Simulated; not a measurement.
## O on Cu(100): change of the work function

How does O on the hollow site change the work function of Cu(100) as the layer fills?

Method: plane-wave DFT, PBE, built-in PAW, in the first sound run; inputs show where later runs differ.

## Step 1: The structure

The cell holds 4 atoms: 4 Cu. Cell: a = 2.553 Å, b = 2.553 Å, c = 23.415 Å, α = 90.0°, β = 90.0°, γ = 90.0°. Vacuum lies along c.

## Step 2: The clean slab

The bare slab comes first, as the zero from which every change is counted. The two lowest layers are held at bulk places and the upper ones relax. The dipole correction removes the false field that a one-sided slab makes across the periodic vacuum, so each face gets a flat vacuum level of its own.

Input file input.yaml:

```yaml
crystal:
  lattice:
    - [2.5526554801, 0.0, 0.0]
    - [0.0, 2.5526554801, 0.0]
    - [0.0, 0.0, 23.415]
  atoms:
    - { symbol: Cu, position: [0.5, 0.5, 0.3843689942] }
    - { symbol: Cu, position: [0.0, 0.0, 0.4614563314] }
    - { symbol: Cu, position: [0.5, 0.5, 0.5385436686] }
    - { symbol: Cu, position: [0.0, 0.0, 0.6156310058] }
kpoints:
  mp_grid: { grid: [12, 12, 1] }
hamiltonian:
  xc: pbe
scf:
  occupations: { method: fermi_dirac, width: 0.1 }
  convergence: { dr2_threshold: 1.0e-08 }
efield:
  axis: 3
  dipole_correction: true
  ramp_position: 0.97
  ramp_width: 0.06
relax:
  f_tol: 0.02
  max_steps: 60
  constraints: [{ sites: [0, 1] }]
output:
  write_potential: true
  write_density: true
  volumetric_format: npy
```

The run is started by

```sh
> dft run input.yaml --threads 4 --pin off --max-ram 12288MiB --backend cpu --events-out ev --progress --plain --runs-dir out
```

Numbers of over 12 decimals in the logs are rounded to 6 here.

Output:

```text
Engine: dft, aarch64-unknown-linux-gnu
Pseudopotentials: kind: paw
Pseudopotential: Cu, paw, valence charge 19, recommended cutoff 420 eV (normal), Cu.paw
Functional definition: PBE
  parameter kappa = 0.804
  parameter beta = 0.066725
  exchange = pbe_x(kappa = kappa, mu = beta*pi^2/3)
  correlation = pbe_c(beta = beta)
Crystal: 4 atoms, lattice volume = 152.573 Å³
Basis set: ecut = 420 eV, 3011 PW (Γ), exchange–correlation on 36×36×320 points (8 copies of the dense FFT grid, shifted against one another)
Bands: 46, of which v1, the nominal top of the filled ones, is band 38 counted from 1 (37 counted from 0)
Symmetry: 8 space group operations
k-points: 28 of 144
Non-local potential: Cu, projectors of the file, l = 0: 3, l = 1: 2, l = 2: 3, l = 3: 1
PAW form: soft (Blöchl's): semilocal exchange-correlation on the pseudo side does not see the compensation charge
PAW one-centre angular grid: Cu, 590 points (default); XC on 64 Gauss nodes
Initial density: superposition of atomic densities (neutral atoms: chi_scale 0, normalization atom), corrected by the library's trained network
Initial wavefunctions: pseudopotential atomic-orbital guess
Functional: x = pbe(κ = 0.804, μ = 0.219515), c = pbe(β = 0.066725)
SCF iter   1: F=—  HF=-26499.487320 eV  |F-HF|=—  |Δ(HF+E_count)|=         —  Δρ=1.44e-3  dr2=1.11e-2  ethr=1.77e-3  p=-0.000 e·Å  D=-7.17e-15 V/Å  ΔV_dip=0.00 eV  dr2_dipole=9.36e-9  V_vac-E_F(+/−)=4.49/4.49 eV  ⟨swp⟩=8.7  Hψ=5648  notcnv=0  defer=4
efield: sawtooth ramp at fractional position 0.9700 (set: `efield.ramp_position`, or a place that a band, a saddle search or an elastic batch's reference lends), width 0.0600; the density the first Hamiltonian is built on has a dipole p = -0.000 e·Å; the dipole correction subtracts the counter field D = -7.17e-15 V/Å, which shifts the + side's vacuum level by +0.00 eV against the − side's; the planar-averaged density in the ramp window peaks in size at 3.2e-5 e/Å³
preconditioner: auto → LDOS  [metal: Δε(μ)=0.060 eV  Ē_g=8.062 eV  σ=0.100 eV  W_gap=0.15  n_scr=18 (ndim 8)  ℏωp=19.9 eV  f_vac=0.639  D(μ)=1.29/eV (n_scr^D=8)  β→1.0]
SCF iter   2: F=—  HF=-26499.492234 eV  |F-HF|=—  |Δ(HF+E_count)|=   4.91e-3  Δρ=1.83e-3  dr2=4.23e-3  ethr=1.46e-5  p=-0.000 e·Å  D=-6.15e-6 V/Å  ΔV_dip=0.00 eV  dr2_dipole=8.99e-8  V_vac-E_F(+/−)=4.58/4.58 eV  ⟨swp⟩=2.9  Hψ=2867  notcnv=0  defer=39
SCF iter   3: F=—  HF=-26499.491934 eV  |F-HF|=—  |Δ(HF+E_count)|=   3.00e-4  Δρ=1.46e-3  dr2=1.64e-3  ethr=5.57e-6  p=-0.000 e·Å  D=-3.99e-5 V/Å  ΔV_dip=0.00 eV  dr2_dipole=2.09e-7  V_vac-E_F(+/−)=4.57/4.57 eV  ⟨swp⟩=2.5  Hψ=2210  notcnv=0  defer=39
SCF iter   4: F=—  HF=-26499.491508 eV  |F-HF|=—  |Δ(HF+E_count)|=   4.25e-4  Δρ=1.91e-4  dr2=1.24e-4  ethr=2.16e-6  p=0.000 e·Å  D=2.29e-5 V/Å  ΔV_dip=-0.00 eV  dr2_dipole=3.76e-9  V_vac-E_F(+/−)=4.57/4.57 eV  ⟨swp⟩=2.0  Hψ=1832  notcnv=0  defer=39
SCF iter   5: F=—  HF=-26499.491515 eV  |F-HF|=—  |Δ(HF+E_count)|=   6.70e-6  Δρ=1.10e-4  dr2=2.44e-5  ethr=1.63e-7  p=-0.000 e·Å  D=-1.13e-5 V/Å  ΔV_dip=0.00 eV  dr2_dipole=1.49e-9  V_vac-E_F(+/−)=4.58/4.58 eV  ⟨swp⟩=2.1  Hψ=1761  notcnv=0  defer=39
SCF iter   6: F=—  HF=-26499.491522 eV  |F-HF|=—  |Δ(HF+E_count)|=   7.00e-6  Δρ=1.05e-4  dr2=1.04e-5  ethr=3.21e-8  p=0.000 e·Å  D=2.18e-5 V/Å  ΔV_dip=-0.00 eV  dr2_dipole=1.22e-8  V_vac-E_F(+/−)=4.58/4.58 eV  ⟨swp⟩=2.0  Hψ=1843  notcnv=0  defer=39
SCF iter   7: F=—  HF=-26499.491515 eV  |F-HF|=—  |Δ(HF+E_count)|=   7.04e-6  Δρ=2.78e-5  dr2=8.10e-7  ethr=1.37e-8  p=0.000 e·Å  D=4.93e-6 V/Å  ΔV_dip=-0.00 eV  dr2_dipole=2.35e-11  V_vac-E_F(+/−)=4.58/4.58 eV  ⟨swp⟩=2.1  Hψ=1733  notcnv=0  defer=39
SCF iter   8: F=—  HF=-26499.491526 eV  |F-HF|=—  |Δ(HF+E_count)|=   1.13e-5  Δρ=2.01e-5  dr2=4.10e-7  ethr=1.07e-9  p=0.000 e·Å  D=3.53e-6 V/Å  ΔV_dip=-0.00 eV  dr2_dipole=2.39e-9  V_vac-E_F(+/−)=4.58/4.58 eV  ⟨swp⟩=2.0  Hψ=1851  notcnv=0  defer=39
SCF iter   9: F=—  HF=-26499.491526 eV  |F-HF|=—  |Δ(HF+E_count)|=   1.27e-7  Δρ=8.58e-6  dr2=8.09e-8  ethr=5.39e-10  p=0.000 e·Å  D=5.33e-7 V/Å  ΔV_dip=-0.00 eV  dr2_dipole=3.71e-10  V_vac-E_F(+/−)=4.58/4.58 eV  ⟨swp⟩=2.0  Hψ=1812  notcnv=0  defer=39
SCF iter  10: F=-26499.491526 eV  HF=-26499.491526 eV  |F-HF|=5.55e-8  |Δ(HF+E_count)|=   3.77e-8  Δρ=1.16e-6  dr2=1.64e-9  ethr=1.32e-11  p=0.000 e·Å  D=2.47e-7 V/Å  ΔV_dip=-0.00 eV  dr2_dipole=7.83e-12  V_vac-E_F(+/−)=4.58/4.58 eV  ⟨swp⟩=8.1  Hψ=9194  notcnv=0
SCF 1 converged in 10 iterations: F = -26499.491526 eV  dr2 = 1.64e-9
  greatest PAW one-centre occupation: 1.000 electrons in one spin orbital (limit 2), on the Cu atom at site 3 (counted from 0), in its partial waves of l = 0
relax step   1: F+E_penalty+E_count = -26499.49152650 eV  Δ(F+E_penalty+E_count) = +0.000e0 eV  max|allowed force component| = 2.181e-1 eV/Å  Δτ_max = 0.0000 Å  (10 SCF iters, accepted)
Initial density: handed on by an earlier stage of this run
Initial wavefunctions: those handed on with the density
iter 1 solved again at ethr=4.94e-7 eV; its pass at ethr=3.10e-3 eV (dr2=3.76e-4 eV) is discarded
SCF iter   1: F=—  HF=-26499.493642 eV  |F-HF|=—  |Δ(HF+E_count)|=         —  Δρ=7.18e-4  dr2=3.81e-4  ethr=4.94e-7  p=0.000 e·Å  D=6.55e-7 V/Å  ΔV_dip=-0.00 eV  dr2_dipole=5.33e-7  V_vac-E_F(+/−)=4.58/4.58 eV  ⟨swp⟩=2.8  Hψ=4247  notcnv=0  defer=52
efield: sawtooth ramp at fractional position 0.9700 (set: `efield.ramp_position`, or a place that a band, a saddle search or an elastic batch's reference lends), width 0.0600; the density the first Hamiltonian is built on has a dipole p = 0.000 e·Å; the dipole correction subtracts the counter field D = 6.55e-7 V/Å, which shifts the + side's vacuum level by -0.00 eV against the − side's; the planar-averaged density in the ramp window peaks in size at 2.3e-5 e/Å³
preconditioner: auto → LDOS  [metal: Δε(μ)=0.090 eV  Ē_g=8.129 eV  σ=0.100 eV  W_gap=0.22  n_scr=18 (ndim 8)  ℏωp=19.9 eV  f_vac=0.638  D(μ)=1.28/eV (n_scr^D=8)  β→1.0]
SCF iter   2: F=—  HF=-26499.493463 eV  |F-HF|=—  |Δ(HF+E_count)|=   1.80e-4  Δρ=1.93e-4  dr2=8.92e-5  ethr=4.94e-7  p=0.000 e·Å  D=2.69e-4 V/Å  ΔV_dip=-0.01 eV  dr2_dipole=1.27e-5  V_vac-E_F(+/−)=4.58/4.58 eV  ⟨swp⟩=2.1  Hψ=2198  notcnv=0  defer=52
SCF iter   3: F=—  HF=-26499.493458 eV  |F-HF|=—  |Δ(HF+E_count)|=   4.73e-6  Δρ=1.84e-4  dr2=3.53e-5  ethr=1.17e-7  p=0.000 e·Å  D=1.03e-4 V/Å  ΔV_dip=-0.00 eV  dr2_dipole=5.88e-7  V_vac-E_F(+/−)=4.58/4.58 eV  ⟨swp⟩=2.0  Hψ=1859  notcnv=0  defer=52
SCF iter   4: F=—  HF=-26499.493455 eV  |F-HF|=—  |Δ(HF+E_count)|=   2.82e-6  Δρ=9.12e-5  dr2=8.65e-6  ethr=4.64e-8  p=0.000 e·Å  D=1.63e-4 V/Å  ΔV_dip=-0.00 eV  dr2_dipole=1.04e-7  V_vac-E_F(+/−)=4.58/4.58 eV  ⟨swp⟩=2.0  Hψ=1849  notcnv=0  defer=52
SCF iter   5: F=—  HF=-26499.493458 eV  |F-HF|=—  |Δ(HF+E_count)|=   3.12e-6  Δρ=2.20e-5  dr2=5.03e-7  ethr=1.14e-8  p=0.000 e·Å  D=1.56e-4 V/Å  ΔV_dip=-0.00 eV  dr2_dipole=1.16e-8  V_vac-E_F(+/−)=4.58/4.58 eV  ⟨swp⟩=2.0  Hψ=1786  notcnv=0  defer=52
SCF iter   6: F=—  HF=-26499.493458 eV  |F-HF|=—  |Δ(HF+E_count)|=   2.31e-7  Δρ=1.23e-5  dr2=1.50e-7  ethr=6.62e-10  p=0.000 e·Å  D=1.63e-4 V/Å  ΔV_dip=-0.00 eV  dr2_dipole=2.72e-9  V_vac-E_F(+/−)=4.58/4.58 eV  ⟨swp⟩=2.0  Hψ=1850  notcnv=0  defer=52
SCF iter   7: F=-26499.493458 eV  HF=-26499.493458 eV  |F-HF|=7.91e-9  |Δ(HF+E_count)|=   8.22e-8  Δρ=2.24e-6  dr2=5.36e-9  ethr=1.32e-11  p=0.000 e·Å  D=1.65e-4 V/Å  ΔV_dip=-0.00 eV  dr2_dipole=5.96e-12  V_vac-E_F(+/−)=4.58/4.58 eV  ⟨swp⟩=8.1  Hψ=9402  notcnv=0
SCF 2 converged in 7 iterations: F = -26499.493458 eV  dr2 = 5.36e-9
  greatest PAW one-centre occupation: 1.000 electrons in one spin orbital (limit 2), on the Cu atom at site 0 (counted from 0), in its partial waves of l = 0
relax step   2: F+E_penalty+E_count = -26499.49345845 eV  Δ(F+E_penalty+E_count) = -1.932e-3 eV  max|allowed force component| = 1.395e-1 eV/Å  Δτ_max = 0.0117 Å  (7 SCF iters, accepted)
SCF iter   1: F=—  HF=-26499.495296 eV  |F-HF|=—  |Δ(HF+E_count)|=         —  Δρ=1.19e-3  dr2=9.92e-4  ethr=1.36e-5  p=0.000 e·Å  D=1.65e-4 V/Å  ΔV_dip=-0.00 eV  dr2_dipole=3.18e-9  V_vac-E_F(+/−)=4.58/4.58 eV  ⟨swp⟩=3.2  Hψ=3121  notcnv=0  defer=52
efield: sawtooth ramp at fractional position 0.9700 (set: `efield.ramp_position`, or a place that a band, a saddle search or an elastic batch's reference lends), width 0.0600; the density the first Hamiltonian is built on has a dipole p = 0.000 e·Å; the dipole correction subtracts the counter field D = 1.65e-4 V/Å, which shifts the + side's vacuum level by -0.00 eV against the − side's; the planar-averaged density in the ramp window peaks in size at 2.2e-5 e/Å³
preconditioner: auto → LDOS  [metal: Δε(μ)=0.088 eV  Ē_g=8.129 eV  σ=0.100 eV  W_gap=0.21  n_scr=18 (ndim 8)  ℏωp=19.9 eV  f_vac=0.638  D(μ)=1.29/eV (n_scr^D=8)  β→1.0]
SCF iter   2: F=—  HF=-26499.494825 eV  |F-HF|=—  |Δ(HF+E_count)|=   4.71e-4  Δρ=3.85e-4  dr2=2.55e-4  ethr=1.31e-6  p=0.000 e·Å  D=5.86e-4 V/Å  ΔV_dip=-0.01 eV  dr2_dipole=3.47e-5  V_vac-E_F(+/−)=4.57/4.58 eV  ⟨swp⟩=2.0  Hψ=2546  notcnv=0  defer=52
SCF iter   3: F=—  HF=-26499.494799 eV  |F-HF|=—  |Δ(HF+E_count)|=   2.58e-5  Δρ=4.05e-4  dr2=1.71e-4  ethr=3.36e-7  p=0.000 e·Å  D=4.58e-4 V/Å  ΔV_dip=-0.01 eV  dr2_dipole=3.20e-6  V_vac-E_F(+/−)=4.57/4.58 eV  ⟨swp⟩=2.2  Hψ=2080  notcnv=0  defer=52
SCF iter   4: F=—  HF=-26499.494776 eV  |F-HF|=—  |Δ(HF+E_count)|=   2.40e-5  Δρ=6.85e-5  dr2=6.36e-6  ethr=2.25e-7  p=0.000 e·Å  D=4.56e-4 V/Å  ΔV_dip=-0.01 eV  dr2_dipole=2.49e-7  V_vac-E_F(+/−)=4.57/4.58 eV  ⟨swp⟩=2.0  Hψ=1803  notcnv=0  defer=52
SCF iter   5: F=—  HF=-26499.494796 eV  |F-HF|=—  |Δ(HF+E_count)|=   2.04e-5  Δρ=2.59e-5  dr2=9.69e-7  ethr=8.37e-9  p=0.000 e·Å  D=4.76e-4 V/Å  ΔV_dip=-0.01 eV  dr2_dipole=9.11e-8  V_vac-E_F(+/−)=4.57/4.58 eV  ⟨swp⟩=2.9  Hψ=1992  notcnv=0  defer=52
SCF iter   6: F=—  HF=-26499.494796 eV  |F-HF|=—  |Δ(HF+E_count)|=   1.95e-7  Δρ=7.49e-6  dr2=6.43e-8  ethr=1.27e-9  p=0.000 e·Å  D=4.75e-4 V/Å  ΔV_dip=-0.01 eV  dr2_dipole=4.70e-9  V_vac-E_F(+/−)=4.57/4.58 eV  ⟨swp⟩=2.0  Hψ=1717  notcnv=0  defer=52
SCF iter   7: F=—  HF=-26499.494796 eV  |F-HF|=—  |Δ(HF+E_count)|=   2.25e-7  Δρ=3.81e-6  dr2=1.47e-8  ethr=1.32e-11  p=0.000 e·Å  D=4.89e-4 V/Å  ΔV_dip=-0.01 eV  dr2_dipole=1.12e-10  V_vac-E_F(+/−)=4.57/4.58 eV  ⟨swp⟩=9.8  Hψ=9018  notcnv=0
SCF iter   8: F=—  HF=-26499.494796 eV  |F-HF|=—  |Δ(HF+E_count)|=   7.59e-8  Δρ=3.61e-6  dr2=1.52e-8  ethr=1.32e-11  p=0.000 e·Å  D=4.94e-4 V/Å  ΔV_dip=-0.01 eV  dr2_dipole=3.72e-10  V_vac-E_F(+/−)=4.57/4.58 eV  ⟨swp⟩=9.1  Hψ=8386  notcnv=0
SCF iter   9: F=-26499.494796 eV  HF=-26499.494796 eV  |F-HF|=1.08e-9  |Δ(HF+E_count)|=   1.26e-8  Δρ=1.23e-6  dr2=2.58e-9  ethr=1.32e-11  p=0.000 e·Å  D=4.96e-4 V/Å  ΔV_dip=-0.01 eV  dr2_dipole=1.01e-10  V_vac-E_F(+/−)=4.57/4.58 eV  ⟨swp⟩=6.8  Hψ=8438  notcnv=0
SCF 3 converged in 9 iterations: F = -26499.494796 eV  dr2 = 2.58e-9
relax step   3: F+E_penalty+E_count = -26499.49479638 eV  Δ(F+E_penalty+E_count) = -1.338e-3 eV  max|allowed force component| = 2.096e-3 eV/Å  Δτ_max = 0.0196 Å  (9 SCF iters, accepted)
NSCF: frozen V_eff on 28 k-points
the band table was solved once a step of the walk had ended and its energy, with any forces and stress, was formed, with the checks that follow a solve (6803 applications of the Hamiltonian). They found nothing against the state; the energy, forces and stress were not computed again (output.eigenvalues in the input reference)
WARN: The output density's exchange-correlation potential varies sharply where the density is thin. Do not read a vacuum level from v_tot or v_xc, or from such a field of the output density. On a cell that repeats whose density bears no net charge and no dipole along the vacuum's axis use v_es (v_loc + v_h of the components); under efield.dipole_correction with no amplitude use v_es + v_field, which holds any externa [...]
SCF converged after 9 iterations
Free energy (F): -26499.494796 eV
Harris-Foulkes:  -26499.494796 eV  (|F-HF|=1.08e-9)
Internal energy: -26499.450325 eV  (E = F + TS)
E sigma→0 (E₀):  -26499.472561 eV
Entropy (-TS):   -0.044472 eV (-11.118 meV/atom)
Fermi energy:    2.077824 eV
Dipole field:    D = 0.000480 V/Å  (p = 0.000405 e·Å, saw-weighted, corrected)
Work function:   Φ+ = 4.5707 eV   Φ− = 4.5819 eV
Levels:          The Fermi level and band energies are counted from a zero that moves with the ramp; work functions are not
--- Per-component energies (eV) ---
  E_band       = -2536.166481
  E_kinetic    = 1198.309528
  E_local      = -168854.316736  (includes V_loc(G=0)·N_el)
  E_nonlocal   = 1567.140432
  E_hartree    = 82915.850747
  E_xc         = -355.051919
  E_vxc        = -457.887175  (∫ρ·V_xc dr)
  E_paw        = -6658.907342  (= ΣΔE_a)
  E_vpaw       = -1821.114881  (= ΣTr[D̂ρ^β])
  E_aug_tail   = 0.001125  (compensation charges beyond the density's cutoff)
  E_efield     = 0.000000  (sawtooth field / dipole correction)
  E_vefield    = -0.000313  (∫n·V_field dr)
  E_ewald      = 63687.523840
  E_smearing   = -0.044472  (= −TS)
  E_closure    = -0.000000  (closes the sum)
  Σ components = -26499.494796   (vs F -26499.494796, Δ=0.00e0)
--- Forces (eV/Å), atoms counted from 1 ---
  atom   1  Cu     0.00000000     0.00000000     0.10441413
  atom   2  Cu    -0.00000000     0.00000000    -0.10661282
  atom   3  Cu     0.00000000     0.00000000     0.00010979
  atom   4  Cu     0.00000000     0.00000000     0.00209603
  max |Σ_I F_I| component: 7.12e-6 eV/Å
--- Band table (eV; the first three rows and the last of 28) ---
  k-point 0: bands = [... 34 lower, 0.3997, 0.6183, 0.6474, 0.6474, 0.6479, 1.6164, 3.1949, 6.4525, ... 4 higher]
  k-point 1: bands = [... 34 lower, 0.4671, 0.5052, 0.5494, 0.6055, 0.6780, 1.9009, 3.5303, 6.6065, ... 4 higher]
  k-point 2: bands = [... 34 lower, 0.4625, 0.4862, 0.5546, 0.6159, 0.6727, 2.5350, 4.3478, 7.0666, ... 4 higher]
  k-point 27: bands = [... 34 lower, 1.0039, 1.0231, 4.5597, 4.5597, 6.7457, 6.7457, 9.5125, 9.5174, ... 4 higher]
--- Relaxed structure (3 steps of the walk, 3 accepted, 0 SCFs on fresh bases) ---
  F+E_penalty+E_count = -26499.49479638 eV   max|allowed force component| = 2.096e-3 eV/Å
  atoms:
    - { symbol: Cu, position: [0.5, 0.5, 0.384369] }
    - { symbol: Cu, position: [0.0, 0.0, 0.461456] }
    - { symbol: Cu, position: [0.5, 0.5, 0.539882] }
    - { symbol: Cu, position: [0, 0.0, 0.615758] }
```

It took 19 s on 4 threads of Arm Neoverse V1, shared host; peak memory 0.51 GiB; 72 s of CPU time.

The steps of the relaxation:

```
step  energy less that of the first step (eV)  largest force component (eV/Å)
   1                                   0.0000                          0.2181
   2                                  -0.0019                          0.1395
   3                                  -0.0033                          0.0021
```

Forces are held to the 8 operations that the run works with; a distortion that breaks them can't arise in this run.

The atoms that moved most (Å):

```
atom     dx     dy     dz  length
 Cu3  0.000  0.000  0.031   0.031
```

Final coordinates:

```xyz
4
Lattice="2.5527 0.0000 0.0000 0.0000 2.5527 0.0000 0.0000 0.0000 23.4150" Properties=species:S:1:pos:R:3
Cu    1.2763    1.2763    9.0000
Cu    0.0000    0.0000   10.8050
Cu    1.2763    1.2763   12.6413
Cu    0.0000    0.0000   14.4180
```

Numbers from this step:

```yaml
energy_at_zero_smearing: -26499.4726 eV
work_function_upper_face: 4.571 eV
dipole_along_the_normal: 4.05e-4 e·Å
```

Running mean over 1.805 Å of the planar mean; the ramp of the sawtooth is left out. The electron's electrostatic potential energy less the Fermi level by z:

z (Å), electron's electrostatic potential energy less the Fermi level (eV) and a bar from the least value:
```
      3.0       4.58 ##############################
      3.5       4.58 ##############################
      4.0       4.58 ##############################
      4.5       4.58 ##############################
      5.0       4.58 ##############################
      5.5       4.57 ##############################
      6.0       4.54 ##############################
      6.5       4.45 ##############################
      7.0       4.10 #############################
      7.5       2.70 ##########################
      8.0      -1.44 #################
      8.5      -6.20 ######
      9.0      -8.30 ##
      9.5      -8.63 #
     10.0      -8.72 #
     10.5      -8.78 
     11.0      -8.72 #
     11.5      -8.54 #
     12.0      -8.55 #
     12.5      -8.77 
     13.0      -8.94 
     13.5      -9.00 
     14.0      -8.80 
     14.5      -8.20 ##
     15.0      -5.53 ########
     15.5      -0.62 ###################
     16.0       3.08 ###########################
     16.5       4.18 #############################
     17.0       4.46 ##############################
     17.5       4.54 ##############################
     18.0       4.56 ##############################
     18.5       4.57 ##############################
     19.0       4.57 ##############################
     19.5       4.57 ##############################
     20.0       4.57 ##############################
```

The relaxation took 3 steps and lowered the energy by 0.0033 eV; the largest force on the free atoms ends at 0.0021 eV/Å.

The work function of the upper face is 4.57 eV.

(Part 1 of 6 ends here.)

[Logs are printed without paths, hosts, clocks, repeated set-up lines and the standing remarks that a program may print on its own settings, such as how far it seeks lower states.]

[Hosts, paths, dates, database ids (printed as entryN), source tags and the programs' standing remarks are cut or masked in the printed files.]

[Maps of the electrostatic potential energy from the program leave out the sawtooth potential of an applied field or a dipole correction, so their vacuum need not be flat; planar profiles and work functions include it.]
